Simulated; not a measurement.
input.yaml

```yaml
crystal:
  lattice:
    - [2.9990801592, 0.0, 0.0]
    - [-1.4995400796, 2.5972796059, 0.0]
    - [0.0, 0.0, 10.2150913586]
  atoms:
    - { symbol: Ta, position: [1.0, 1.0, 1.0] }
    - { symbol: Ta, position: [1.0, 1.0, 0.5] }
    - { symbol: Ta, position: [0.3333333333, 0.6666666667, 0.25] }
    - { symbol: Ta, position: [0.6666666667, 0.3333333333, 0.75] }
hamiltonian:
  xc: rpbe
  pseudopotentials:
    kind: paw
    paw:
      Ta: "pseudopotentials/Ta.paw"
basis:
  ecutwfc: 420
  fft_grid_basis: typed
kpoints:
  mp_grid: { grid: [14, 14, 4], shift: [0, 0, 0] }
magnetization:
  spin_polarized: false
scf:
  occupations: { method: fermi_dirac, width: 0.1 }
  lower_state_search: "off"
output:
  stress: true
  write_density: true
  write_potential: true
  elf: true
  volumetric_format: npy
```

Terminal output

```
Engine: dft, x86_64-unknown-linux-gnu
Pseudopotentials: kind: paw
Pseudopotential: Ta, paw, valence charge 13, recommended cutoff 420 eV (normal) 
Functional definition: RPBE
  parameter kappa = 0.804
  parameter beta = 0.06672455060314922
  exchange = rpbe_x(kappa = kappa, mu = beta*pi^2/3)
  correlation = pbe_c(beta = beta)
Crystal: 4 atoms, lattice volume = 79.570 Å³
Basis set: ecut = 420 eV, 1511 PW (Γ)
Bands: 32, of which v1, the nominal top of the filled ones, is band 26 counted from 1 (25 counted from 0)
Symmetry: 24 space group operations
Space group: P63/mmc (ITA 194), of the structure as read, at distance tolerance 4.3e-5 Å
k-points: 72 of 784
Non-local potential: Ta, projectors of the file, l = 0: 3, l = 1: 2, l = 2: 2, l = 3: 1
PAW form: soft (Blöchl's): semilocal exchange-correlation on the pseudo side does not see the compensation charge
PAW frozen core: Ta, regenerated for the run's functional, and the local potential with it (the file was generated under x = pbe(κ = 0.804, μ = 0.2195149727645171), c = pbe(β = 0.06672455060314922))
PAW one-centre angular grid: Ta, 590 points (default); XC on 64 Gauss nodes
Initial density: superposition of atomic densities (neutral atoms: chi_scale 0, normalization atom), corrected by the library's trained network
Initial wavefunctions: pseudopotential atomic-orbital guess
Functional: x = rpbe, c = pbe(β = 0.06672455060314922)
SCF iter   1: F=—  HF=-39778.268056 eV  |F-HF|=—  |Δ(HF+E_count)|=         —  Δρ=5.78e-3  dr2=7.01e-2  ethr=1.77e-3  ⟨swp⟩=4.2  Hψ=9081  notcnv=0
SCF iter   2: F=—  HF=-39778.264360 eV  |F-HF|=—  |Δ(HF+E_count)|=   3.70e-3  Δρ=3.13e-3  dr2=1.53e-2  ethr=1.35e-4  ⟨swp⟩=1.0  Hψ=2880  notcnv=0
SCF iter   3: F=—  HF=-39778.263912 eV  |F-HF|=—  |Δ(HF+E_count)|=   4.48e-4  Δρ=5.23e-4  dr2=1.39e-4  ethr=2.93e-5  ⟨swp⟩=1.3  Hψ=2342  notcnv=0
SCF iter   4: F=—  HF=-39778.263920 eV  |F-HF|=—  |Δ(HF+E_count)|=   7.97e-6  Δρ=6.21e-5  dr2=2.72e-6  ethr=2.68e-7  ⟨swp⟩=2.0  Hψ=2993  notcnv=0
SCF iter   5: F=—  HF=-39778.263919 eV  |F-HF|=—  |Δ(HF+E_count)|=   1.52e-6  Δρ=1.30e-5  dr2=9.78e-8  ethr=5.23e-9  ⟨swp⟩=2.0  Hψ=3027  notcnv=0
SCF iter   6: F=-39778.263919 eV  HF=-39778.263919 eV  |F-HF|=2.23e-9  |Δ(HF+E_count)|=   1.43e-8  Δρ=2.60e-6  dr2=6.31e-9  ethr=1.88e-10  ⟨swp⟩=6.5  Hψ=14748  notcnv=0
SCF 1 converged in 6 iterations: F = -39778.263919 eV  dr2 = 6.31e-9
SCF converged after 6 iterations
Free energy (F): -39778.263919 eV
Harris-Foulkes:  -39778.263919 eV  (|F-HF|=2.23e-9)
Internal energy: -39778.104780 eV  (E = F + TS)
E sigma→0 (E₀):  -39778.184349 eV
Entropy (-TS):   -0.159139 eV (-39.785 meV/atom)
Fermi energy:    17.118250 eV
--- Per-component energies (eV) ---
  E_band       = -517.662524
  E_kinetic    = 1452.329078
  E_local      = -2415.710800  (includes V_loc(G=0)·N_el)
  E_nonlocal   = 51.357003
  E_hartree    = 824.781608
  E_xc         = -870.884294
  E_vxc        = -809.893654  (∫ρ·V_xc dr)
  E_paw        = -33633.117746  (= ΣΔE_a)
  E_vpaw       = -445.305610  (= ΣTr[D̂ρ^β])
  E_aug_tail   = 0.000583  (compensation charges beyond the density's cutoff)
  E_ewald      = -5186.748905
  E_core_change = -0.111306  (= ΣΔE_core)
  E_smearing   = -0.159139  (= −TS)
  E_closure    = 0.000000  (closes the sum)
  Σ components = -39778.263919   (vs F -39778.263919, Δ=0.00e0)
--- Stress (GPa, compression-positive) ---
       -6.608965       0.000000       0.000000
        0.000000      -6.608965       0.000000
        0.000000       0.000000      -6.740758
  P = ⅓ Tr σ = -6.6529 GPa (-66.529 kbar)
--- Band table (eV; the first three rows and the last of 72) ---
  k-point 0: bands = ["-50.6829", "-50.6744", "-50.5930", "-50.5844", "-17.5171", "-17.1815", "-17.1212", "-16.7962", "-16.7962", "-16.7773", "-16.7773", "-16.7654", "-16.6944", "-16.6944", "-16.6751", "-16.6751", "9.2016", "11.0350", "11.0641", "12.5715", "16.2535", "16.2543", "17.0977", "17.1872", "17.5279", "17.5279", "17.6094", "17.6094", "17.9910", "17.9910", "18.1029", "18.1029"]
  k-point 1: bands = ["-50.6818", "-50.6757", "-50.5916", "-50.5855", "-17.4901", "-17.2962", "-17.0035", "-16.7953", "-16.7938", "-16.7938", "-16.7806", "-16.7806", "-16.6911", "-16.6911", "-16.6775", "-16.6775", "9.3374", "10.3308", "11.7414", "12.5005", "16.2459", "16.4715", "16.9631", "17.0068", "17.5649", "17.5649", "17.6373", "17.6373", "17.9469", "17.9469", "18.0421", "18.0421"]
  k-point 2: bands = ["-50.6789", "-50.6789", "-50.5885", "-50.5885", "-17.4128", "-17.4128", "-16.8799", "-16.8799", "-16.7876", "-16.7876", "-16.7876", "-16.7876", "-16.6839", "-16.6839", "-16.6839", "-16.6839", "9.7298", "9.7298", "12.2443", "12.2443", "16.5277", "16.5277", "16.7640", "16.7640", "17.6397", "17.6397", "17.6397", "17.6397", "17.9366", "17.9366", "17.9366", "17.9366"]
  k-point 71: bands = ["-50.6141", "-50.6141", "-50.5325", "-50.5325", "-17.3933", "-17.3933", "-17.3100", "-17.3100", "-17.2600", "-17.2600", "-17.1528", "-17.1528", "-16.9761", "-16.9761", "-16.9249", "-16.9249", "14.5141", "14.5141", "14.7314", "14.7314", "15.2566", "15.2566", "15.4015", "15.4015", "16.5590", "16.5590", "16.6076", "16.6076", "18.5064", "18.5064", "19.6275", "19.6275"]
```

The RPBE equation of state behind this (4 atoms in its input) took 4 s (wall time) on 2 threads (processor not recorded). The program was a development build.
